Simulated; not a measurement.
**LaSe2 (fluorite): other levels of theory at one geometry**

The task here is to estimate one member of a computed series from the others.

Method: DFT at several levels, plane waves, PAW.

1 further run of the same task is left out (it didn't finish).

## The structure to begin with

Symmetry: Fm-3m, No. 225, cubic system. Conventional cell: a = 7.143 Å, b = 7.143 Å, c = 7.143 Å, α = 90.00°, β = 90.00°, γ = 90.00°. Around La (site symmetry m-3m) lie 8 Se at 3.09 Å. Se (site symmetry -43m) is surrounded by 4 La at 3.09 Å.

Coordinates:

```
CELL_PARAMETERS angstrom
0.00000 3.57159 3.57159
3.57159 0.00000 3.57159
3.57159 3.57159 0.00000
ATOMIC_POSITIONS crystal
La 0.00000 0.00000 0.00000
Se 0.25000 0.25000 0.25000
Se 0.75000 0.75000 0.75000
```

This cell comes from an earlier session at PBE: 30.373 Å³/atom at 0.00 GPa, on a 8×8×8 mesh, metallic.

Levels to run: PBE+SOC; r²SCAN; PBEsol; LDA. Hardware: 2 threads of Arm Neoverse V1, shared host.

Set-up of the first run:

input.yaml reads:

```yaml
crystal:
  lattice:
    - [0.0, 3.571585214, 3.571585214]
    - [3.571585214, 0.0, 3.571585214]
    - [3.571585214, 3.571585214, 0.0]
  atoms:
    - { symbol: La, position: [0.0, 0.0, 0.0] }
    - { symbol: Se, position: [0.25, 0.25, 0.25] }
    - { symbol: Se, position: [0.75, 0.75, 0.75] }
basis:
  ecutwfc: 420
  ecutrho_ratio: 4
kpoints:
  mp_grid: { grid: [8, 8, 8] }
hamiltonian:
  xc: pbe
scf:
  occupations: { method: gaussian, width: 0.05 }
output:
  forces: true
  stress: true
  eigenvalues: true
  populations: true
  hubbard: { sites: [{ species: La, l: f }] }
  dos: { projected: true, de: 0.02 }
  write_density: true
  write_potential: true
  elf: true
  volumetric_format: npy
magnetization:
  noncollinear: true
  spin_orbit: true
```

Started as:

```sh
$ dft run input.yaml --threads 2 --pin off --max-ram 2662MiB --backend cpu --events-out ev --progress --plain --runs-dir out
```

Among the steps run: PBE+SOC; r²SCAN; PBEsol; LDA.

One of the session's tables, all rows but one given; the rest of the session is left out.

```
  level  pressure (GPa)
    PBE             0.0
    LDA            -4.0
 PBEsol            -2.6
PBE+SOC             0.0
 r²SCAN               ?
```

**Question.** Estimate the row for r²SCAN.

As computed: pressure (GPa): -0.2. In the column «pressure (GPa)» it lies between PBEsol (-2.6) and PBE (0.0).

The pressure runs from -4.0 GPa (LDA) to 0.0 GPa (PBE+SOC); a negative pressure means that level wants a smaller cell, a positive one a larger cell. Total energies of different levels have different zeros and can't be compared.

Wall time of the runs with 3 atoms in the input: LDA single point, 2.9 s; PBEsol single point, 3.4 s; r2SCAN single point, 7.5 s; PBE single point, 14 s; PBE single point with spin-orbit coupling, 24 s. They ran on 2 threads of Arm Neoverse V1. Each time covers all that its run computed. The machines were shared with other jobs. The program was a development build.
